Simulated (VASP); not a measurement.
# TlI in VASP: one cell, several levels of theory, part 2 of 2

VASP 6.6.1, plane waves, PAW. Earlier steps stand in the parts before.

### 3 r2SCAN at this geometry

Input file INCAR:

```
ENCUT = 520.000000
SIGMA = 0.010000
EDIFF = 1.00e-07
ALGO = Normal
METAGGA = R2SCAN
PREC = Accurate
IBRION = -1
ISIF = 2
ISMEAR = 0
NBANDS = 17
NELM = 120
NSW = 0
LASPH = .TRUE.
LCHARG = .TRUE.
LELF = .TRUE.
LWAVE = .FALSE.
LREAL = .FALSE.
```

Input file KPOINTS:

```
KPOINTS created by Atomic Simulation Environment
0
Gamma
6 6 6
0 0 0
```

Input file KPOINTS_OPT:

```
special points
5
Reciprocal
0.0000000000 0.0000000000 0.0000000000 1
0.0000000000 0.5000000000 0.0000000000 1
0.5000000000 0.5000000000 0.0000000000 1
0.5000000000 0.5000000000 0.5000000000 1
0.1692710000 0.1692710000 0.1744790000 1
```

Input file POSCAR:

```
Tl I
 1.0000000000000000
     4.2441406491000002    0.0000000000000000    0.0000000000000000
     0.0000000000000000    4.2441406491000002    0.0000000000000000
     0.0000000000000000    0.0000000000000000    4.2649369383000000
 Tl  I
   1   1
Cartesian
  0.0000000000000000  0.0000000000000000  0.0000000000000000
  2.1220703245499997  2.1220703245499997  2.1324684691500000
```

Started as:

```console
$ mpirun -np 1 vasp_std
```

Standard output, without the iteration lines:

```text
POSCAR found type information on POSCAR TlI
 POSCAR found :  2 types and       2 ions
 -----------------------------------------------------------------------------
|                                                                             |
|                                                                             |
|     You enforced a specific xc type in the INCAR file but a different       |
|     I HOPE YOU KNOW WHAT YOU ARE DOING!                                     |
|                                                                             |
 -----------------------------------------------------------------------------

 LDA part: xc-table for (None), standard interpolation
 POSCAR, INCAR and KPOINTS ok, starting setup
 FFT: planning ... GRIDC
 FFT: planning ... GRID_SOFT
 FFT: planning ... GRID
 WAVECAR not read
 entering main loop
 Start KPOINTS_OPT (optional k-point list driver)
k-point batch [1-5\5]
```

OSZICAR:

```text
N       E                     dE             d eps       ncg     rms          rms(c)
DAV:   1     0.152921880052E+02    0.15292E+02   -0.94858E+03  1376   0.102E+03
DAV:   2    -0.808682841715E+02   -0.96160E+02   -0.93286E+02  1699   0.214E+02
DAV:   3    -0.840651857903E+02   -0.31969E+01   -0.31875E+01  1592   0.343E+01
DAV:   4    -0.841019262868E+02   -0.36740E-01   -0.36737E-01  1917   0.389E+00
DAV:   5    -0.841021977694E+02   -0.27148E-03   -0.27148E-03  1710   0.274E-01    0.234E+00
DAV:   6    -0.792400323158E+02    0.48622E+01   -0.14795E+00  1423   0.101E+01    0.289E+00
DAV:   7    -0.792065030429E+02    0.33529E-01   -0.67148E-02  1619   0.144E+00    0.200E+00
DAV:   8    -0.792004522332E+02    0.60508E-02   -0.74744E-02  1442   0.171E+00    0.470E-01
DAV:   9    -0.792031890559E+02   -0.27368E-02   -0.68489E-03  1632   0.457E-01    0.256E-01
DAV:  10    -0.792034066199E+02   -0.21756E-03   -0.11644E-03  1552   0.206E-01    0.845E-02
DAV:  11    -0.792033973165E+02    0.93034E-05   -0.45321E-05  1580   0.415E-02    0.511E-02
DAV:  12    -0.792034253521E+02   -0.28036E-04   -0.45158E-05  1466   0.573E-02    0.186E-02
DAV:  13    -0.792034236606E+02    0.16915E-05   -0.19350E-06  1640   0.970E-03    0.579E-03
DAV:  14    -0.792034233742E+02    0.28646E-06   -0.35081E-07  1592   0.472E-03    0.180E-03
DAV:  15    -0.792034232529E+02    0.12129E-06   -0.18186E-08   848   0.106E-03    0.579E-04
DAV:  16    -0.792034232719E+02   -0.19005E-07   -0.81556E-09   764   0.667E-04
   1 F= -.79203423E+02 E0= -.79203423E+02  d E =-.442464E-12
       N       E                     dE             ncg
DAV:   1     0.151664991298E+04   -0.20336E+04      170
DAV:   2     0.103895553510E+04   -0.47769E+03      212
DAV:   3     0.102220458729E+04   -0.16751E+02      201
DAV:   4     0.102200969078E+04   -0.19490E+00      248
DAV:   5     0.102200803861E+04   -0.16522E-02      225
DAV:   6     0.102200798082E+04   -0.57787E-04      250
DAV:   7     0.102200797854E+04   -0.22780E-05      217
DAV:   8     0.102200797845E+04   -0.94860E-07      202
```

Parts of OUTCAR:

```text
k-points           NKPTS =     40   k-points in BZ     NKDIM =     40   number of bands    NBANDS=     17

   NELECT =      20.0000    total number of electrons

   dimension x,y,z NGX =    32 NGY =   32 NGZ =   32
   dimension x,y,z NGXF=    64 NGYF=   64 NGZF=   64

  energy-cutoff  :      520.00
  volume of cell :       76.82
      direct lattice vectors                 reciprocal lattice vectors
     4.244140649  0.000000000  0.000000000     0.235618959  0.000000000  0.000000000
     0.000000000  4.244140649  0.000000000     0.000000000  0.235618959  0.000000000
     0.000000000  0.000000000  4.264936938     0.000000000  0.000000000  0.234470055

 k-points in reciprocal lattice and weights: KPOINTS created by Atomic Simulation Env
   0.00000000  0.00000000  0.00000000       0.005
   0.16666667  0.00000000  0.00000000       0.019
   0.33333333  0.00000000  0.00000000       0.019
   0.50000000  0.00000000  0.00000000       0.009
   0.16666667  0.16666667  0.00000000       0.019
   0.33333333  0.16666667  0.00000000       0.037
   0.50000000  0.16666667  0.00000000       0.019
   0.33333333  0.33333333  0.00000000       0.019
[... 32 more k-points ...]

 E-fermi :   2.7893

 k-point     1 :       0.0000    0.0000    0.0000
  band No.  band energies     occupation
      1      -9.1965      2.00000
      2      -7.8965      2.00000
      3      -7.8931      2.00000
      4      -7.7953      2.00000
      5      -7.7949      2.00000
      6      -7.7949      2.00000
      7      -1.6666      2.00000
      8       1.8084      2.00000
      9       1.8504      2.00000
     10       1.8504      2.00000
     11       9.0723      0.00000
     12       9.1047      0.00000
     13       9.5302      0.00000
     14       9.5602      0.00000
     15       9.5602      0.00000
     16      13.2525      0.00000
     17      14.8933      0.00000

 k-point     2 :       0.1667    0.0000    0.0000
  band No.  band energies     occupation
      1      -9.1192      2.00000
      2      -7.8928      2.00000
      3      -7.8762      2.00000
      4      -7.8037      2.00000
      5      -7.8034      2.00000
      6      -7.7941      2.00000
      7      -1.9312      2.00000
      8       1.9152      2.00000
      9       1.9336      2.00000
     10       1.9741      2.00000
     11       7.8701      0.00000
     12       9.0871      0.00000
     13       9.1298      0.00000
     14       9.2475      0.00000
     15      10.4629      0.00000
     16      14.4764      0.00000
     17      14.6980      0.00000

 k-point     3 :       0.3333    0.0000    0.0000
  band No.  band energies     occupation
      1      -8.9522      2.00000
      2      -7.8902      2.00000
      3      -7.8384      2.00000
      4      -7.8205      2.00000
      5      -7.8203      2.00000
      6      -7.7927      2.00000
      7      -2.4663      2.00000
      8       2.2135      2.00000
      9       2.2501      2.00000
     10       2.2711      2.00000
     11       6.0340      0.00000
     12       8.2455      0.00000
     13       8.3058      0.00000
     14       9.6992      0.00000
     15      12.8787      0.00000
     16      12.9867      0.00000
     17      15.0942      0.00000

 k-point     4 :       0.5000    0.0000    0.0000
  band No.  band energies     occupation
      1      -8.8613      2.00000
      2      -7.8889      2.00000
      3      -7.8289      2.00000
      4      -7.8288      2.00000
      5      -7.8200      2.00000
      6      -7.7920      2.00000
      7      -2.7335      2.00000
      8       2.3728      2.00000
      9       2.4068      2.00000
     10       2.6358      2.00000
     11       5.1219      0.00000
     12       7.8378      0.00000
     13       7.9050      0.00000
     14      10.0626      0.00000
     15      12.1975      0.00000
     16      15.1617      0.00000
     17      15.6662      0.00000

 k-point     5 :       0.1667    0.1667    0.0000
  band No.  band energies     occupation
      1      -9.0540      2.00000
      2      -7.8818      2.00000
      3      -7.8663      2.00000
      4      -7.8036      2.00000
      5      -7.8022      2.00000
      6      -7.8008      2.00000
      7      -2.0296      2.00000
      8       1.3165      2.00000
      9       2.0414      2.00000
     10       2.4861      2.00000
     11       7.2147      0.00000
     12       8.5674      0.00000
     13       8.8752      0.00000
     14       9.9820      0.00000
     15      11.1545      0.00000
     16      13.1117      0.00000
     17      13.6276      0.00000

 k-point     6 :       0.3333    0.1667    0.0000
  band No.  band energies     occupation
      1      -8.9180      2.00000
      2      -7.8766      2.00000
      3      -7.8302      2.00000
      4      -7.8184      2.00000
      5      -7.7998      2.00000
      6      -7.7929      2.00000
      7      -2.3309      2.00000
      8       1.2320      2.00000
      9       2.2779      2.00000
     10       2.5105      2.00000
     11       6.1794      0.00000
     12       8.1246      0.00000
     13       8.3604      0.00000
     14      10.4312      0.00000
     15      12.9122      0.00000
     16      13.2235      0.00000
     17      13.4497      0.00000

 k-point     7 :       0.5000    0.1667    0.0000
  band No.  band energies     occupation
      1      -8.8475      2.00000
      2      -7.8750      2.00000
      3      -7.8263      2.00000
      4      -7.8112      2.00000
      5      -7.7987      2.00000
      6      -7.7841      2.00000
      7      -2.5239      2.00000
      8       1.5935      2.00000
      9       2.1059      2.00000
     10       2.4094      2.00000
     11       5.9323      0.00000
     12       7.7392      0.00000
     13       8.0713      0.00000
     14      10.6089      0.00000
     15      13.2082      0.00000
     16      13.8241      0.00000
     17      14.1323      0.00000

[... the tables of k-points 8 to 40 left out ...]

  Total       -0.0320820     -0.0320820     -0.0913136      0.0000000     -0.0000000     -0.0000000
  in kB       -0.6690818     -0.6690818     -1.9043819      0.0000000     -0.0000000     -0.0000000
  external PRESSURE =      -1.0808485 kB  Pullay stress =       0.0000000 kB

 POSITION                                       TOTAL-FORCE (eV/Angst)
 -----------------------------------------------------------------------------------
      0.00000      0.00000      0.00000         0.000000      0.000000      0.000000
      2.12207      2.12207      2.13247         0.000000      0.000000      0.000000
 -----------------------------------------------------------------------------------
    total drift:                                0.000000      0.000000     -0.000000

  FREE ENERGIE OF THE ION-ELECTRON SYSTEM (eV)
  ---------------------------------------------------
  free  energy   TOTEN  =       -79.2034232719 eV

  energy  without entropy=      -79.2034232719  energy(sigma->0) =      -79.20342327
```

Hardware: 1 MPI rank of Intel Xeon Platinum 8488C, shared host.

The levels at the points of KPOINTS_OPT are read from vasprun.xml.

Levels at the named points, in eV from the top of band v (v: the last filled band by count, c: the next):

```tsv
point	v−1	v	c	c+1
Γ	-0.90	-0.90	6.33	6.36
X	-0.34	-0.11	2.38	5.09
M	-2.64	-0.22	5.06	5.06
R	-1.70	-1.68	2.08	2.08
```

Gap with r2SCAN: 2.08 eV, valence top at (0.17, 0.17, 0.17), conduction bottom at R. Least direct gap: 2.49 eV. The pressure is -0.11 GPa; the forces vanish within 0.01 eV/Å.

Density in a lattice plane of the grid's cell (edges 4.24 and 4.26 Å, at 0.000 of the third edge), which holds Tl.

Ten even steps from '0' (0.02 e/Å³) to '9' (7.61 e/Å³):
```
876421000000000000012467
654310000000000000001345
332110000000000000001123
111000000000000000000011
000000000000000000000000
000000000000000000000000
000000000000000000000000
000000000000000000000000
000000000000000000000000
000000000000000000000000
000000000000000000000000
000000000000000000000000
000000000000000000000000
000000000000000000000000
000000000000000000000000
111000000000000000000011
332110000000000000001123
654310000000000000001345
876421000000000000012467
997421000000000000012479
```
Columns run along the first of these edges and rows up along the second, over one cell in 24 and 20 even steps from the bottom left corner. Atoms in the plane (fractional): Tl at (0.00, 0.00).

ELF in the same plane.

Values, 12 rows by 12 columns:
```
0.06 0.13 0.40 0.42 0.27 0.06 0.02 0.06 0.27 0.42 0.40 0.13
0.33 0.40 0.45 0.34 0.17 0.04 0.02 0.04 0.17 0.34 0.45 0.40
0.44 0.42 0.34 0.20 0.07 0.03 0.03 0.03 0.07 0.20 0.34 0.42
0.30 0.27 0.16 0.07 0.04 0.03 0.03 0.03 0.04 0.07 0.16 0.27
0.07 0.06 0.04 0.03 0.03 0.04 0.04 0.04 0.03 0.03 0.04 0.06
0.01 0.01 0.02 0.03 0.03 0.04 0.04 0.04 0.03 0.03 0.02 0.01
0.07 0.06 0.04 0.03 0.03 0.04 0.04 0.04 0.03 0.03 0.04 0.06
0.30 0.27 0.16 0.07 0.04 0.03 0.03 0.03 0.04 0.07 0.16 0.27
0.44 0.42 0.34 0.20 0.07 0.03 0.03 0.03 0.07 0.20 0.34 0.42
0.33 0.40 0.45 0.34 0.17 0.04 0.02 0.04 0.17 0.34 0.45 0.40
0.06 0.13 0.40 0.42 0.27 0.06 0.02 0.06 0.27 0.42 0.40 0.13
0.53 0.06 0.33 0.44 0.30 0.08 0.02 0.08 0.30 0.44 0.33 0.06
```
Columns run along the first of these edges and rows up along the second, over one cell in 12 and 12 even steps from the bottom left corner. Atoms in the plane (fractional): Tl at (0.00, 0.00).

Both are smooth fields of the valence electrons: close to the nuclei they are not physical.

Outside the cores ELF peaks at 0.88 in the shell around I, 1.0 Å from I.

### 4 Summary

The summary covers parts 1 to 2.

| level | gap (eV) | pressure (GPa) | unnamed code: gap (eV) | unnamed code: pressure (GPa) |
| --- | --- | --- | --- | --- |
| PBE | 1.73 | 0.40 | 1.73 | 0.43 |
| r2SCAN | 2.08 | -0.11 | 2.08 | -0.08 |

What this shows: The gap spans 1.73 eV (PBE) to 2.08 eV (r2SCAN). Spin-orbit coupling is left out, though the cell holds Tl (Z = 81); in an element this heavy it can shift bands and gaps by tenths of an eV. At this one volume the pressure spans -0.1 GPa (r2SCAN) to 0.4 GPa (PBE): PBE wants the largest cell and r2SCAN the smallest. The two programs agree on the gap within 0.01 eV, far less than the spread between functionals. Each program uses its own PAW datasets and cutoff. VASP's cell holds 20 valence electrons and the unnamed code's 30.

Wall time of the runs with 2 atoms in the input: PBE single point, 33 s; r2SCAN single point, 1.7 min. They ran on one MPI rank of Intel Xeon Platinum 8488C. This isn't a like-for-like benchmark. The machines were shared, so the times are rough.
